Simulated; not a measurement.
# AlGaP2: a single-point run

Aim: a sound single-point run of AlGaP2. The structure is shown as the input types it. The cell is built on a prototype (ordering on zincblende) and needn't be the phase found in nature.

Program: an electronic-structure code. Level of theory: density functional or hybrid calculation with the settings of its input, plane waves (as first typed). These are calculated values, not measurements.

3 further runs of the same task are left out: 1 for a known fault of the program, 2 that didn't finish.

## Step 1: The starting structure

Symmetry: R3m, No. 160, trigonal system. Conventional cell: a = 3.865 Å, b = 3.865 Å, c = 18.934 Å, α = 90.00°, β = 90.00°, γ = 120.00°. Al (site symmetry 3m) has 4 P at 2.37 Å as nearest neighbours. Ga (site symmetry 3m) has 4 P at 2.37 Å as nearest neighbours. P (site symmetry 3m) is surrounded by 3 Al at 2.37 Å and 1 Ga at 2.37 Å. P (site symmetry 3m) is surrounded by 3 Ga at 2.37 Å and 1 Al at 2.37 Å.

Coordinates:

```cif
data_structure
_symmetry_space_group_name_H-M 'R3m:H'
_symmetry_Int_Tables_number 160
_cell_length_a 3.8651
_cell_length_b 3.8651
_cell_length_c 18.9340
_cell_angle_alpha 90.000
_cell_angle_beta 90.000
_cell_angle_gamma 120.000
_cell_volume 244.96
loop_
_atom_site_label
_atom_site_type_symbol
_atom_site_symmetry_multiplicity
_atom_site_Wyckoff_symbol
_atom_site_fract_x
_atom_site_fract_y
_atom_site_fract_z
_atom_site_occupancy
Al1 Al 3 a 0.00000 0.00000 0.00019 1
Ga1 Ga 3 a 0.33333 0.66667 0.16655 1
P1 P 3 a 0.33333 0.66667 0.04157 1
P2 P 3 a 0.66667 0.33333 0.20835 1
```

## Step 2: Running it

File input.yaml:

```yaml
crystal:
  lattice:
    - [1.9325469488, 1.1157565011, 6.3113310465]
    - [-1.9325469488, 1.1157565011, 6.3113310465]
    - [0.0, -2.2315130022, 6.3113310465]
  atoms:
    - { symbol: Al, position: [1.0001862368, 0.0001862368, 0.0001862368] }
    - { symbol: Ga, position: [0.4998881689, 0.4998881689, 0.4998881689] }
    - { symbol: P, position: [0.3749047532, 0.3749047532, 0.3749047532] }
    - { symbol: P, position: [0.8750208411, 0.8750208411, 0.8750208411] }
kpoints:
  mp_grid: { grid: [6, 6, 6] }
hamiltonian:
  xc: pbesol
scf:
  occupations: { method: fixed }
  n_extra_bands: 5
  max_iter: 88
output:
  forces: true
  stress: true
  eigenvalues: true
basis:
  ecutwfc: 40
```

Run with:

```console
$ dft run input.yaml --threads 4 --pin off --max-ram 3686MiB --backend cpu --events-out ev --progress --plain --runs-dir out
```

**Question.** How will this run end, and is anything wrong with its input?

The program finished normally, with warnings (band overlap at count, cutoff below recommended, metallic iterate). It gives a pressure of -106 GPa and a largest force of 10.2 eV/Å, which is large.

Look at the input: basis.ecutwfc is 40. The basis cutoff is far too low: the plane waves can't represent the orbitals near the cores. The potentials' recommended cutoff is 420 eV.

The test: delete basis.ecutwfc (the default then holds).

Run times: of two timed runs behind this (inputs of 4 atoms), the shorter took 0.57 s of wall time and the longer 1.4 s, on 4 threads (processor not recorded). For example: PBEsol single point, 1.4 s. The program was a development build.
